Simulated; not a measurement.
Level of theory: DFT PBE, scalar-relativistic, plane waves, PAW. All cells share a 420 eV cutoff and Γ-centred k meshes spaced at most about 0.3 Å⁻¹ (about 0.25 or finer for metals, 2π included). No spin polarisation in the final relaxations.

These are static total energies at zero pressure.

Two forms of AsHF were relaxed alike.

1.

```yaml
crystal:
  lattice:
    - [3.07428, 0.00000, 0.00000]
    - [0.00000, 3.07428, 0.00000]
    - [0.00000, 0.00000, 3.42764]
  atoms:
    - { symbol: H, position: [0.50000, 0.50000, 0.50000] }
    - { symbol: As, position: [0.50000, 0.50000, 0.00000] }
    - { symbol: F, position: [0.00000, 0.00000, 0.50000] }
```

2.

```yaml
crystal:
  lattice:
    - [4.19924, 0.00000, 0.00000]
    - [0.00000, 4.19924, 0.00000]
    - [0.00000, 0.00000, 4.78914]
  atoms:
    - { symbol: H, position: [0.00000, 0.00000, 0.50000] }
    - { symbol: H, position: [0.50000, 0.50000, 0.50000] }
    - { symbol: As, position: [0.50000, 0.00000, 0.46630] }
    - { symbol: As, position: [0.00000, 0.50000, 0.53370] }
    - { symbol: F, position: [0.50000, 0.00000, 0.84370] }
    - { symbol: F, position: [0.00000, 0.50000, 0.15630] }
```

Problem. Which is lower in energy, and by how much?

Solution. Cell 2 is lower, by 0.39 eV/atom. Cell 1 has space group P4/mmm (No. 123), 10.8 Å³/atom and no gap on its mesh; cell 2 has space group P4/nmm (No. 129), 14.1 Å³/atom and no gap. The shortest distance is 1.71 Å (As–H) in cell 1 and 1.81 Å (As–F) in cell 2. In cell 1, H is surrounded by 2 As at 1.71 Å and 4 F at 2.17 Å; As has 2 H at 1.71 Å; around F lie 4 H at 2.17 Å (long contacts). In cell 2, H has 4 As at 2.11 Å; As is surrounded by 1 F at 1.81 Å and 4 H at 2.11 Å; F is surrounded by 1 As at 1.81 Å. Both come from invented guesses. A third cell relaxed alike, in P4/mmm, lies 166 meV/atom below the lower of the two.

No dispersion correction is applied, so the spacing and binding between layers, chains or molecules are poorly described (P4/mmm, P4/nmm), and this can change margins and order among such cells. In P4/mmm an odd number of electrons in the primitive cell allows no gap without spin; a larger cell or a magnetic state could open one. With hydrogen, zero-point motion can shift such differences by 10 meV/atom or more. A magnetic state wasn't ruled out in cells without spin, among them P4/mmm. Cells relaxed within their symmetry can be saddle points.

Time and hardware: 3 of the runs behind this (PBE cell relaxation; inputs of 3 to 6 atoms) took 12 to 34 s of wall time each, on one thread of Intel Xeon 6975P-C (Granite Rapids). Launch command: `dft run input.yaml --threads 1 --pin off --max-ram 2560MiB --backend cpu --events-out ev --progress --plain --runs-dir out`. The hosts were shared with other jobs. The program was a development build.
